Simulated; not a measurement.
Theory: DFT PBE, scalar-relativistic, plane waves, PAW. The screen uses 420 eV, coarse Γ-centred meshes (up to 0.6 Å⁻¹ on the start cell), Gaussian smearing of 0.2 eV, tolerances of 0.08 eV/Å and 0.8 GPa and 16 steps at most, with the symmetry of each start kept. No spin polarisation. Energies are free energies per atom, good to about 0.1 eV/atom between metallic cells, end volumes are rough, and groups of ends are read at 0.1 Å.

Four unrelaxed guesses for Lu₃HfBe₄:

A.

```
Lu Hf Be
1.0
    -3.05113    3.05113    3.05113
     3.05113   -3.05113    3.05113
     3.05113    3.05113   -3.05113
Lu Hf Be
3 1 4
Direct
  0.00000 0.50000 0.50000
  0.50000 0.50000 0.00000
  0.50000 0.00000 0.50000
  0.00000 0.00000 0.00000
  0.34167 0.00000 0.00000
  0.65833 0.65833 0.65833
  0.00000 0.00000 0.34167
  0.00000 0.34167 0.00000
```

B.

```
Lu Hf Be
1.0
     5.10375    0.00000    0.00000
     0.00000    5.10375    0.00000
     0.00000    0.00000    4.60078
Lu Hf Be
3 1 4
Direct
  0.50000 0.00000 0.00000
  0.00000 0.50000 0.00000
  0.50000 0.50000 0.00000
  0.00000 0.00000 0.00000
  0.65554 0.00000 0.50000
  0.34446 0.00000 0.50000
  0.00000 0.65554 0.50000
  0.00000 0.34446 0.50000
```

C.

```
Lu Hf Be
1.0
     0.00000    4.31175    5.62718
     3.03360    0.00000    5.62718
     3.03360    4.31175    0.00000
Lu Hf Be
3 1 4
Cartesian
  0.0000 2.1559 2.8136
  3.0336 2.1559 2.8136
  3.0336 4.3118 5.6272
  0.0000 0.0000 0.0000
  1.3106 4.3118 7.4277
  4.7566 4.3118 7.4277
  4.7566 4.3118 3.8266
  1.3106 4.3118 3.8266
```

D.

```
Lu Hf Be
1.0
     5.25907    0.00000    0.00000
    -2.62953    4.55449    0.00000
     0.00000    0.00000    5.51459
Lu Hf Be
3 1 4
Cartesian
  2.6295 0.0000 0.0000
  -1.3148 2.2772 0.0000
  1.3148 2.2772 0.0000
  0.0000 0.0000 2.7573
  0.0000 0.0000 0.0000
  2.6295 0.0000 2.7573
  -1.3148 2.2772 2.7573
  1.3148 2.2772 2.7573
```

Question: One of them relaxes into the lowest structure of the screen. Which, and where do the others end?

Answer: A: its symmetry rises from I-43m to Im-3m. Lu is surrounded by 8 Be at 2.83 Å, 2 Hf at 3.27 Å and 4 Lu at 3.27 Å; around Hf lie 8 Be at 2.83 Å and 6 Lu at 3.27 Å; Be has 2 Hf at 2.83 Å, 6 Lu at 2.83 Å and 6 Be at 3.27 Å.

```json
{"guess": "A", "start group": "I-43m", "E start (eV/atom)": "1.94", "end group": "Im-3m", "E end (eV/atom)": "0.00", "V start (Å³/atom)": "14.2", "V end (Å³/atom)": "17.4"}
{"guess": "B", "start group": "P4/mmm", "E start (eV/atom)": "1.65", "end group": "P4/mmm", "E end (eV/atom)": "0.69", "V start (Å³/atom)": "15.0", "V end (Å³/atom)": "20.6"}
{"guess": "C", "start group": "Fmmm", "E start (eV/atom)": "0.66", "end group": "Fmmm", "E end (eV/atom)": "0.42", "V start (Å³/atom)": "18.4", "V end (Å³/atom)": "20.4"}
{"guess": "D", "start group": "P6/mmm", "E start (eV/atom)": "0.86", "end group": "P6/mmm", "E end (eV/atom)": "0.69", "V start (Å³/atom)": "16.5", "V end (Å³/atom)": "18.6"}
```

Energies count from the lowest end of the screen.

Spin–orbit coupling, which can matter for Hf, is left out. Some types were kept out of the candidates beforehand, so the set may lack a known form.

Run times: 5 of the runs behind this (PBE cell relaxation; inputs of 8 atoms) took 68 s to 6.5 min of wall time each (median 2.5 min), on one thread of Intel Xeon at 2.5 GHz (Skylake/Cascade Lake). Launch command: `dft run input.yaml --threads 1 --pin off --max-ram 2560MiB --backend cpu --events-out ev --progress --plain --runs-dir out`. The hosts were shared, so the times are rough. The program was a development build.
